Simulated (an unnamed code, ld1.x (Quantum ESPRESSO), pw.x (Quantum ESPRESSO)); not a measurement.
# From atom to crystal: TM potential for Mg

| Property | Result |
| --- | --- |
| Element | magnesium (Mg) |
| Generator | ld1.x (Quantum ESPRESSO) 7.5 |
| Type | norm-conserving Troullier–Martins (Kleinman–Bylander form) |
| Functional | PBE |
| Relativity | scalar-relativistic |
| Frozen core | [Ne] |
| Valence charge | 2 |
| Reference configuration | 3s2 3p0 |
| Partial waves | 3p (bound, empty): rc 2.30 bohr; 3s (bound): rc 2.10 bohr |
| Local potential | the s channel |
| Core correction | none |

Crystal test: fcc Mg in pw.x 7.5, no spin, 13³ k-points, Fermi–Dirac smearing 0.01 Ry, cutoffs 35/140 Ry. The reference is all-electron LAPW (unnamed code) with the same functional, mesh and smearing; V0 and B0 come from Birch–Murnaghan fits to the pressures at five volumes. Errors are pseudo minus all-electron; Δ is the rms difference of the E(V) curves that follow from these fits, minima aligned, over ±6 % about the mean V0. Mesh and smearing are coarse, so the numbers serve the comparison and aren't converged zero-temperature values; the lattice is a test structure that the element need not adopt.

All-electron: a0 = 4.524 Å (V0 = 23.15 Å³/atom), B0 = 35.0 GPa.

How far does the potential miss the all-electron equation of state?

mean pressure error (GPa): +0.89; a0 (Å): 4.562; a0 error (%): +0.83; B0 error (%): -2.5; Δ (meV/atom): 4.4. This is a poor potential for the solid. The logarithmic derivative shows an extra or strongly shifted pseudo pole above the reference energy (p near 0.43 Ry).

| V (Å³/atom) | P all-electron (GPa) | P pseudo (GPa) |
| --- | --- | --- |
| 22.038 | 1.91 | 2.94 |
| 22.618 | 0.86 | 1.82 |
| 23.198 | -0.07 | 0.82 |
| 23.778 | -0.88 | -0.06 |
| 24.358 | -1.60 | -0.84 |

At the middle volume, how do free energy and pressure move when the wave cutoff is lowered (ecutrho kept at four times it)?

```json
{"cutoff (Ry)": "16", "shift of F (meV/atom)": "+18.8", "shift of P (GPa)": "-0.07"}
{"cutoff (Ry)": "21", "shift of F (meV/atom)": "+9.0", "shift of P (GPa)": "+0.04"}
{"cutoff (Ry)": "28", "shift of F (meV/atom)": "+2.5", "shift of P (GPa)": "-0.02"}
```

The run at the middle volume (84 k-points, 6 iterations) took about 4.4 s on one core of a shared host (Neoverse-V1, 32 threads, 247 GiB, load 25).
